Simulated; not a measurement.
Mg₃Zn₂S₅ and its competing phases

The calculation used an electronic-structure code, DFT PBE, scalar-relativistic, plane waves, PAW. All cells share a 420 eV cutoff and Γ-centred k meshes spaced at most about 0.3 Å⁻¹ (2π included). No spin polarisation.

Formation energies are uncorrected and refer to the elements' standard structures at the same level.

Temperature and zero-point effects are left out. The reference form of S is held partly by dispersion forces, which this level lacks.

The competitors are the elements and 17 reference phases of this chemical system (from databases or known types, among them Mg15Zn, Mg2Zn, Mg2Zn11, Mg3Zn, Mg5Zn, MgS, MgS2, MgS3), relaxed at the same level; some compounds that the Crystallography Open Database lists (Mg21Zn25, Mg4Zn7) aren't among them, so the margin is a lower bound.

The candidate was reached from: Mg and Zn ordered on rock salt sites.

```cif
data_structure
_symmetry_space_group_name_H-M 'P 1'
_symmetry_Int_Tables_number 1
_cell_length_a 13.2159
_cell_length_b 13.2159
_cell_length_c 13.2159
_cell_angle_alpha 164.064
_cell_angle_beta 164.064
_cell_angle_gamma 22.610
_cell_volume 173.97
loop_
_atom_site_label
_atom_site_type_symbol
_atom_site_fract_x
_atom_site_fract_y
_atom_site_fract_z
_atom_site_occupancy
Mg1 Mg 0.69906 0.69906 0.00000 1
Mg2 Mg 0.30094 0.30094 0.00000 1
Mg3 Mg 0.50000 0.50000 0.00000 1
Zn1 Zn 0.90046 0.90046 0.00000 1
Zn2 Zn 0.09954 0.09954 0.00000 1
S1 S 0.80124 0.80124 0.00000 1
S2 S 0.40038 0.40038 0.00000 1
S3 S 0.00000 0.00000 0.00000 1
S4 S 0.59962 0.59962 0.00000 1
S5 S 0.19876 0.19876 0.00000 1
```

The lowest competing mixture at this composition:

| phase | space group | source | share of atoms | ΔE_f (eV/atom) |
| --- | --- | --- | --- | --- |
| MgS | Fm-3m (No. 225) | textbook type | 0.6000 | -1.444 |
| ZnS | F-43m (No. 216) | COD | 0.4000 | -0.822 |

Problem. What are the hull's energy here, the candidate's formation energy and its margin?

Solution. The hull lies at -1.195 eV/atom, the weighted sum of the last column. The candidate has -1.060 eV/atom, which is at least 135 meV/atom above it (136 meV/atom from unrounded values). The candidate matches no cell in the subsets of the Crystallography Open Database and the Materials Project at hand. Whether it is a true minimum wasn't tested by phonons.
